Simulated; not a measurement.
The cell was built from the rocksalt type and relaxed in the same program, and has space group Fm-3m; it needn't be a known or the stable phase.

CsBr: DFT, PBE, PAW with the program's default frozen-core files, scalar-relativistic.

```yaml
crystal:
  lattice:
    - [0.0, 3.6921557797, 3.6921557797]
    - [3.6921557797, 0.0, 3.6921557797]
    - [3.6921557797, 3.6921557797, 0.0]
  atoms:
    - { symbol: Cs, position: [0.0, 0.0, 0.0] }
    - { symbol: Br, position: [0.5, 0.5, 0.5] }
kpoints:
  mp_grid: { grid: [10, 10, 10] }
  band_path:
    path:
      - [0.0, 0.0, 0.0]
      - [0.5, 0.0, 0.5]
      - [0.625, 0.25, 0.625]
      - [0.375, 0.375, 0.75]
      - [0.0, 0.0, 0.0]
      - [0.5, 0.5, 0.5]
      - [0.5, 0.25, 0.75]
      - [0.5, 0.0, 0.5]
    npoints: 8
scf:
  occupations: { method: fermi_dirac, width: 0.03 }
hamiltonian:
  xc: pbe
  pseudopotentials: { kind: paw }
output:
  forces: true
  stress: true
  eigenvalues: true
  efg: { contact_densities: true }
  populations: true
  bader: true
  dos: { projected: true, de: 0.2, e_range: [-14, 8] }
```

Output:

```
Cs: output.efg is read without spin–orbit coupling, which moves field gradients at and beside such atoms by some per cent and up to a factor of two; PAW files take it under magnetization.noncollinear and magnetization.spin_orbit
Engine: dft
Pseudopotentials: kind: paw
Pseudopotential: Cs, paw, valence charge 9, recommended cutoff 420 eV (normal)
Pseudopotential: Br, paw, valence charge 7, recommended cutoff 420 eV (normal)
Functional definition: PBE
  parameter kappa = 0.804
  parameter beta = 0.06672455060314922
  exchange = pbe_x(kappa = kappa, mu = beta*pi^2/3)
  correlation = pbe_c(beta = beta)
Crystal: 2 atoms, lattice volume = 100.663 Å³
Basis set: ecut = 420 eV, 1989 PW (Γ), exchange–correlation on 72×72×72 points (8 copies of the dense FFT grid, shifted against one another)
Bands: 12, of which v1, the nominal top of the filled ones, is band 8 counted from 1 (7 counted from 0)
Symmetry: 48 space group operations
Space group: Fm-3m (ITA 225), of the structure as read, at distance tolerance 4.7e-5 Å
k-points: 47 of 1000
Non-local potential: Cs, projectors of the file, l = 0: 3, l = 1: 2, l = 2: 2, l = 3: 2
Non-local potential: Br, projectors of the file, l = 0: 2, l = 1: 2, l = 2: 2
PAW form: soft (Blöchl's): semilocal exchange-correlation on the pseudo side does not see the compensation charge
PAW one-centre angular grid: Cs, 194 points (default); XC on 64 Gauss nodes
PAW one-centre angular grid: Br, 110 points (default); XC on 64 Gauss nodes
Initial density: superposition of atomic densities (neutral atoms: chi_scale 0, normalization atom), corrected by the library's trained network
Initial wavefunctions: pseudopotential atomic-orbital guess
Functional: x = pbe(κ = 0.804, μ = 0.2195149727645171), c = pbe(β = 0.06672455060314922)
SCF iter   1: F=—  HF=-8457.562425 eV  |F-HF|=—  |Δ(HF+E_count)|=         —  Δρ=2.83e-4  dr2=2.03e-4  ethr=1.77e-3  ⟨swp⟩=8.0  Hψ=4087  notcnv=0
preconditioner: auto → none  [insulator: Δε(μ)=4.271 eV  Ē_g=11.484 eV  σ=0.030 eV  W_gap=1.00  n_scr=14 (ndim 8)  ℏωp=13.8 eV  f_vac=0.109  D(μ)=0.00/eV (n_scr^D=0)  ε∞_Penn≈2.5]
SCF iter   2: F=—  HF=-8457.562627 eV  |F-HF|=—  |Δ(HF+E_count)|=   2.02e-4  Δρ=1.42e-4  dr2=1.83e-5  ethr=1.27e-6  ⟨swp⟩=3.3  Hψ=1591  notcnv=0
SCF iter   3: F=—  HF=-8457.562678 eV  |F-HF|=—  |Δ(HF+E_count)|=   5.14e-5  Δρ=5.45e-5  dr2=3.06e-6  ethr=1.14e-7  ⟨swp⟩=2.6  Hψ=908  notcnv=0
iter 4 did not close the SCF: its close was put off for the readings that it lacked (scf_convergence_deferred on its scf_iter line)
SCF iter   4: F=-8457.562692 eV  HF=-8457.562692 eV  |F-HF|=1.32e-7  |Δ(HF+E_count)|=   1.36e-5  Δρ=5.26e-6  dr2=2.22e-8  ethr=1.91e-8  ⟨swp⟩=2.0  Hψ=852  notcnv=0
iter 5 did not close the SCF: its close was put off for the readings that it lacked (scf_convergence_deferred on its scf_iter line)
SCF iter   5: F=-8457.562692 eV  HF=-8457.562692 eV  |F-HF|=7.41e-9  |Δ(HF+E_count)|=   1.51e-7  Δρ=9.92e-7  dr2=7.43e-10  ethr=1.39e-10  ⟨swp⟩=2.0  Hψ=933  notcnv=0
SCF iter   6: F=-8457.562692 eV  HF=-8457.562692 eV  |F-HF|=6.00e-11  |Δ(HF+E_count)|=   8.63e-9  Δρ=6.98e-8  dr2=4.76e-12  ethr=4.65e-12  ⟨swp⟩=2.1  Hψ=1892  notcnv=0
SCF 1 converged in 6 iterations: F = -8457.562692 eV  dr2 = 4.76e-12
  greatest PAW one-centre occupation: 0.925 electrons in one spin orbital (limit 2), on the Cs atom at site 0 (counted from 0), in its partial waves of l = 0
NSCF: frozen V_eff on 57 k-points
SCF converged after 6 iterations
Free energy (F): -8457.562692 eV
Harris-Foulkes:  -8457.562692 eV  (|F-HF|=6.00e-11)
Internal energy: -8457.562692 eV  (E = F + TS)
E sigma→0 (E₀):  -8457.562692 eV
Fermi energy:    3.168979 eV
--- Per-component energies (eV) ---
  E_band       = -86.479870
  E_kinetic    = 276.234283
  E_local      = -532.524927  (includes V_loc(G=0)·N_el)
  E_nonlocal   = 100.242695
  E_hartree    = 166.438060
  E_xc         = -439.660189
  E_vxc        = -231.048806  (∫ρ·V_xc dr)
  E_paw        = -7313.275846  (= ΣΔE_a)
  E_vpaw       = -32.259259  (= ΣTr[D̂ρ^β])
  E_aug_tail   = -0.000002  (compensation charges beyond the density's cutoff)
  E_ewald      = -715.016768
  E_smearing   = -0.000000  (= −TS)
  E_closure    = 0.000000  (closes the sum)
  Σ components = -8457.562692   (vs F -8457.562692, Δ=0.00e0)
--- Forces (eV/Å), atoms counted from 1 ---
  atom   1  Cs    -0.00000000     0.00000000    -0.00000000
  atom   2  Br     0.00000000    -0.00000000     0.00000000
  max |Σ_I F_I| component: 1.75e-29 eV/Å
--- Stress (GPa, compression-positive) ---
        0.026651       0.000000       0.000000
        0.000000       0.026651       0.000000
        0.000000       0.000000       0.026651
  P = ⅓ Tr σ = 0.0267 GPa (0.267 kbar)
--- PAW observables at the nuclei: V_zz in 10²¹ V/m², potentials from the cell's mean, atoms counted from 1 ---
  atom   1  Cs V_zz =    -0.000000   η = 0.0000   by run symmetry: forbidden
            electrostatic potential = -9371.197643 V   contact ρ = 1900603.070656 e/Å³
  atom   2  Br V_zz =    -0.000000   η = 0.0000   by run symmetry: forbidden
            electrostatic potential = -4905.450711 V   contact ρ = 293236.834010 e/Å³
--- Band table (eV; the first three rows and the last of 47) ---
  k-point 0: bands = ["-18.4611", "-11.0457", "-5.2265", "-5.2265", "-5.2265", "0.9615", "0.9615", "0.9615", "5.2390", "7.4182", "7.4182", "7.4182"]
  k-point 1: bands = ["-18.4595", "-11.0486", "-5.2320", "-5.2272", "-5.2272", "0.8828", "0.9291", "0.9291", "5.4468", "7.3744", "7.5169", "7.5169"]
  k-point 2: bands = ["-18.4553", "-11.0563", "-5.2465", "-5.2292", "-5.2292", "0.6975", "0.8470", "0.8470", "6.0031", "7.3272", "7.8055", "7.8055"]
  k-point 46: bands = ["-18.4400", "-11.0491", "-5.4312", "-5.3834", "-5.2487", "0.6192", "0.8459", "0.8742", "6.9045", "7.7934", "8.1972", "9.0718"]
--- Löwdin populations: 2 sites ---
  site symbol       q [e]
     0     Cs      8.2423
     1     Br      7.6944
  spilling = 0.003960 (of n_electrons = 16.000000)
--- Bader charges: 2 sites ---
  site symbol  charge [e]  shift [e]
     0     Cs      0.8291     0.0000
     1     Br     -0.8291     0.0000
  estimated error of the sums over rays = 1.2e-4 e
```

populations.tsv:

```
# site	symbol	l	j	q
# orbitals = lowdin
# n_electrons = 16.000000
# spilling = 0.003960
0	Cs	0_5S	-	1.986587
0	Cs	0_6S	-	0.281107
0	Cs	1_5P	-	5.974586
1	Br	0_4S	-	1.906173
1	Br	1_4P	-	5.788187
```

bader_charges.tsv:

```
# site	symbol	x_ang	y_ang	z_ang	partial_charge_e	electrons	volume_ang3	relative_density_drop	shared_charge_e	partial_wave_shift_e
# quadrature_error_electrons = 1.2e-4
0	Cs	0.0000	0.0000	0.0000	0.82905	54.17095	42.50	-	0.82905	0.00000
1	Br	3.6922	3.6922	3.6922	-0.82905	35.82905	50.49	-	-0.82905	0.00000
```

Time and hardware: the run behind this (2 atoms in its input) took 17 s of wall time on one thread (processor not recorded). The program was a development build.
